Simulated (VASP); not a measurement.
Static calculation, H2Os

System: H2Os (cadmium iodide prototype, strained and with displaced atoms), 3 atoms in the cell.

VASP input. INCAR
```
ISMEAR = -1
SIGMA = 0.15
ISIF = 2
LSORBIT = .TRUE.
MAGMOM = 0 0 0  0 0 0  0 0 0
LMAXMIX = 4
ISYM = -1
NBANDS = 40
LASPH = .TRUE.
NELM = 200
LREAL = .FALSE.
EDIFF = 1E-8
ALGO = Normal
GGA_COMPAT = .FALSE.
PREC = Accurate
ENCUT = 325.0
ISTART = 1
ICHARG = 0
NELMIN = 4
```

KPOINTS
```
mesh
0
Gamma
3 3 2
0 0 0.5
```

POSCAR
```
H2Os
1.0
     2.795022   -0.058878    0.026845
    -1.448500    2.542644    0.035758
     0.043838    0.092737    4.442607
Os H
1 2
Direct
  0.556362 0.116140 0.276938
  0.876811 0.782123 0.534449
  0.198058 0.466720 0.029879
```

Potentials (PBE.64), in the order of POSCAR: Os_pv H

The WAVECAR comes from an earlier, cheaper step on the same cell.

Results

- Pressure: -16.20 GPa
- Free energy TOTEN: -16.8821 eV
- Energy (σ→0): -16.8087 eV
- Smearing term TS: 49.0 meV/atom
- Valence electrons: 16
- Irreducible k-points: 18

```json
{"atom": "Os1", "Fx (eV/Å)": "0.018", "Fy (eV/Å)": "-0.054", "Fz (eV/Å)": "0.302"}
{"atom": "H2", "Fx (eV/Å)": "-0.119", "Fy (eV/Å)": "0.004", "Fz (eV/Å)": "-0.957"}
{"atom": "H3", "Fx (eV/Å)": "0.101", "Fy (eV/Å)": "0.051", "Fz (eV/Å)": "0.655"}
```

Stress in kB (compression positive), XX YY ZZ XY YZ ZX:
```
-143.75  -217.14  -125.23  44.35  -9.41  -15.26
```

VASP prints the stress at a fixed plane-wave basis, so it holds the Pulay stress of this cutoff.

The k-mesh is coarse, so these values belong to this mesh and can lie far from the converged ones. The elements were drawn onto a prototype; most such cells aren't known phases.

Timing: the VASP run behind this (3 atoms in its input) took 13 s of wall time on one MPI rank (processor not recorded). Command: `vasp_ncl`. The host was shared, so the time is rough.
